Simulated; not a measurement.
## Energy ranking of Ga₂BAs₃ structures

Computed with an electronic-structure code, DFT PBE, scalar-relativistic, plane waves, PAW. All cells share a 420 eV cutoff and Γ-centred k meshes spaced at most about 0.3 Å⁻¹ (about 0.25 or finer for metals, 2π included). No spin polarisation.

The zero of energy is the elements' standard structures at the same level; no fitted shifts are applied.

These are static total energies at zero pressure. The comparison covers the computed candidates alone. No dispersion correction is applied, so the spacing and binding between layers, chains or molecules are poorly described (P4/mmm), and this can change margins and order among such cells. Kohn–Sham gaps at this level usually fall short of measured ones. The reference form of As is held partly by dispersion forces, which this level lacks.

Invented guesses were relaxed alike, and ends that match in structure were merged. ΔE counts from the first row. Coordination counts As atoms around B and Ga (those within 1.25 times the shortest such distance or 1.15 times the sum of covalent radii; a plus sign parts nearer from farther groups; the shortest distance is added where it is long for a bond). The ends were matched against large subsets of the Crystallography Open Database and the Materials Project, so a missing match doesn't prove that a structure is unreported.

| # | reached from | type and space group | atoms | Å³/atom | coordination | ΔE (meV/atom) | gap on mesh (eV) | in databases |
| --- | --- | --- | --- | --- | --- | --- | --- | --- |
| 1 | Ga and B ordered on zinc blende sites | I-4m2 (No. 119) | 6 | 20.1 | Ga 4, B 4 | 0 | 0.46 | no match |
| 2 | Ga and B ordered on zinc blende sites | P3m1 (No. 156) | 6 | 20.4 | Ga 4, B 1+3 | 22 | 0.00 | no match |
| 3 | Sc2Co3Si type (P6_3/mmc) | P6_3/mmc (No. 194) | 12 | 18.6 | Ga 3+6, B 6 | 554 | 0.00 | no match |
| 4 | Pr3MgAl2 type (P4/mmm) | P4/mmm (No. 123) | 6 | 18.7 | Ga 4+4 from 3.0 Å, B 8 from 2.5 Å | 602 | 0.00 | no match |
| 5 | random cell | P6/mmm (No. 191) | 6 | 17.2 | Ga 2, B 2 from 2.6 Å | 655 | 0.00 | no match |
| 6 | random cell | P6/mmm (No. 191) | 6 | 26.8 | Ga 6 from 3.3 Å, B 6 from 2.7 Å | 920 | 0.00 | no match |
| 7 | CeZn2Ni3 type (P6/mmm) | P6/mmm (No. 191) | 6 | 20.6 | Ga 6 from 3.0 Å, B 12 from 3.7 Å | 1014 | 0.00 | no match |
| 8 | random cell | P6/mmm (No. 191) | 6 | 29.3 | Ga 3, B 6+12 from 4.5 Å | 1149 | 0.00 | no match |
| 9 | random cell | P6/mmm (No. 191) | 6 | 28.8 | Ga 3, B 6+12 from 4.4 Å | 1169 | 0.00 | no match |

The lowest: Space group I-4m2 (No. 119), tetragonal, a = 3.807 Å, c = 16.666 Å. Ga is surrounded by 4 As at 2.43–2.44 Å; B is surrounded by 4 As at 2.21 Å; As on a site of symmetry 2mm has 2 B at 2.21 Å and 2 Ga at 2.44 Å; As on a site of symmetry -4m2 is surrounded by 4 Ga at 2.43 Å. Its energy over the elements is −0.078 eV/atom. A negative formation energy is needed for stability but isn't enough: competing phases decide. An observed structure of this formula, if there is one, may be missing.

```xyz
6
Lattice="-1.9036 1.9036 8.3329 1.9036 -1.9036 8.3329 1.9036 1.9036 -8.3329" Properties=species:S:1:pos:R:3 pbc="T T T"
Ga    0.0000    0.0000   14.0055
Ga    0.0000    0.0000    2.6603
B     0.0000    0.0000    8.3329
As    0.0000    1.9036    1.1321
As    1.9036    0.0000    4.1665
As    0.0000    1.9036    7.2008
```

The second: Space group P3m1 (No. 156), trigonal, a = 3.848 Å, c = 9.523 Å. Around Ga on its first site lie 4 As at 2.41–2.48 Å; Ga on its second site is surrounded by 4 As at 2.41–2.46 Å; B has 1 As at 2.08 Å and 3 As at 2.31 Å; around As on its first site lie 4 Ga at 2.41–2.46 Å; 2 more sites not described. Counting As atoms around B and Ga, the first has Ga 4, B 4 and the second has Ga 4, B 1+3. Cells relaxed within their symmetry can be saddle points.

```xyz
6
Lattice="3.8481 0.0000 0.0000 -1.9241 3.3326 0.0000 0.0000 0.0000 9.5232" Properties=species:S:1:pos:R:3 pbc="T T T"
Ga    0.0000    2.2217    0.1110
Ga    1.9241    1.1109    6.2438
B     0.0000    0.0000    3.2335
As    1.9241    1.1109    8.7008
As    0.0000    0.0000    5.3103
As    0.0000    2.2217    2.5896
```

Some types were kept out of the candidates beforehand, so the set may lack a known form.
